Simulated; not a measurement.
The calculation used DFT PBE, scalar-relativistic, plane waves, PAW. Settings: cutoff 420 eV, Γ-centred meshes spaced at most about 0.3 Å⁻¹, and about 0.25 Å⁻¹ or finer for metals (2π included), Gaussian smearing. No spin polarisation.

Each guess is relaxed in cell and atoms at zero pressure, on a coarse mesh first where it starts far from rest and then on a converged one. The steps can't lower the symmetry of the start, but it can rise. Energies are static (0 K, no zero-point motion).

Two unrelaxed guesses for RbGa₃Te₂:

A.

```
CELL_PARAMETERS angstrom
4.87492 0.00000 0.00000
-2.43746 4.22181 0.00000
0.00000 0.00000 9.29180
ATOMIC_POSITIONS crystal
Rb 0.00000 0.00000 0.50000
Ga 0.33333 0.66667 0.50000
Ga 0.66667 0.33333 0.50000
Ga 0.00000 0.00000 0.00000
Te 0.33333 0.66667 0.00000
Te 0.66667 0.33333 0.00000
```

B.

```
CELL_PARAMETERS angstrom
3.18107 -5.34232 0.00000
3.18107 5.34232 0.00000
0.00000 0.00000 4.93597
ATOMIC_POSITIONS crystal
Rb 0.00000 0.00000 0.00000
Ga 0.66109 0.33891 0.00000
Ga 0.33891 0.66109 0.00000
Ga 0.50000 0.50000 0.50000
Te 0.50000 0.00000 0.50000
Te 0.00000 0.50000 0.50000
```

Question: Which guess leads to the lower structure, and by how much?

Answer: B ends lower, by 0.51 eV/atom. A: P6/mmm at 31.9 Å³/atom → P6/mmm at 30.5 Å³/atom; B: Cmmm at 28.0 Å³/atom → Cmmm at 30.6 Å³/atom. Counting Te atoms around Ga and Rb (those within 1.25 times the shortest such distance or 1.15 times the sum of covalent radii; the shortest distance is added where it is long for a bond; a slash parts the counts of unlike sites), the end of A has Rb 12 from 4.6 Å, Ga 2 from 3.3 Å/6 from 3.3 Å and the end of B has Rb 8, Ga 4 from 3.1 Å/4 from 3.3 Å. End of A. Conventional cell: a = 5.692 Å, c = 6.525 Å. Rb is surrounded by 8 Ga at 3.26–3.29 Å; around Ga on a site of symmetry -6m2 lie 2 Te at 3.26 Å, 3 Ga at 3.29 Å and 3 Rb at 3.29 Å; Te has 5 Ga at 3.26–3.29 Å and 3 Te at 3.29 Å; 1 more site not described. End of B. Conventional cell: a = 8.163 Å, b = 10.562 Å, c = 4.257 Å. Rb is surrounded by 2 Ga at 3.52 Å, 8 Te at 3.96 Å and 2 Rb at 4.26 Å; around Ga on a site of symmetry m2m lie 2 Ga at 2.76 Å, 4 Te at 3.08 Å, 1 Ga at 3.51 Å and 1 Rb at 3.52 Å; Te is surrounded by 4 Ga at 3.08 Å, 2 Ga at 3.34 Å and 4 Rb at 3.96 Å; 1 more site not described.

Ends held by symmetry can be saddle points. These runs have no spin–orbit coupling, which can matter for Te.
